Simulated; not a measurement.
# CdO: a single-point run

Aim: a sound single-point run of CdO. The structure is shown as the input types it. The cell is built on a prototype (CsCl type) and needn't be the phase found in nature.

Computed with an electronic-structure code (density functional or hybrid calculation with the settings of its input, plane waves (as first typed), unless a step's input says otherwise).

2 further runs of the same task are left out: 2 that didn't finish.

**1. The structure to begin with**

The structure is cubic, space group Pm-3m (No. 221). The conventional cell has a = 2.889 Å, b = 2.889 Å, c = 2.889 Å, α = 90.00°, β = 90.00°, γ = 90.00°. Cd (site symmetry m-3m) is surrounded by 8 O at 2.50 Å. Around O (site symmetry m-3m) lie 8 Cd at 2.50 Å.

As a file:

```
CELL_PARAMETERS angstrom
2.88857 0.00000 0.00000
0.00000 2.88857 0.00000
0.00000 0.00000 2.88857
ATOMIC_POSITIONS crystal
Cd 0.00000 0.00000 0.00000
O 0.50000 0.50000 0.50000
```

**2. The run**

input.yaml reads:

```yaml
crystal:
  lattice:
    - [2.8885738821, 0.0, 0.0]
    - [0.0, 2.8885738821, 0.0]
    - [0.0, 0.0, 2.8885738821]
  atoms:
    - { symbol: Cd, position: [0.0, 0.0, 0.0] }
    - { symbol: O, position: [0.5, 0.5, 0.5] }
kpoints:
  mp_grid: { grid: [6, 6, 6] }
hamiltonian:
  xc: r2scan
scf:
  occupations: { method: fermi_dirac, width: 0.02 }
  n_extra_bands: 4
  max_iter: 72
output:
  forces: true
  stress: true
  eigenvalues: true
basis:
  ecutrho_ratio: 1
```

On the command line:

```console
$ dft run input.yaml --threads 4 --pin off --max-ram 3686MiB --backend cpu --events-out ev --progress --plain --runs-dir out
```

Q: Will this input give a usable result? If not, why, and what should change?

The run converged and reported no error, with warnings (cutoff below recommended). Its log warns: «basis.ecutrho_ratio = 1 (ecutrho = 500 eV) is below the records' recommended 2000 eV»

In the input, basis.ecutrho_ratio is 1. The density cutoff must be at least four times the energy cutoff of the waves.

To check: delete basis.ecutrho_ratio (the default then holds).

Timing: of two timed runs behind this (inputs of 2 atoms), the shorter took 1.4 s of wall time and the longer 1.9 s, on 4 threads (processor not recorded). Among them: r2SCAN single point, 1.9 s. The program was a development build.
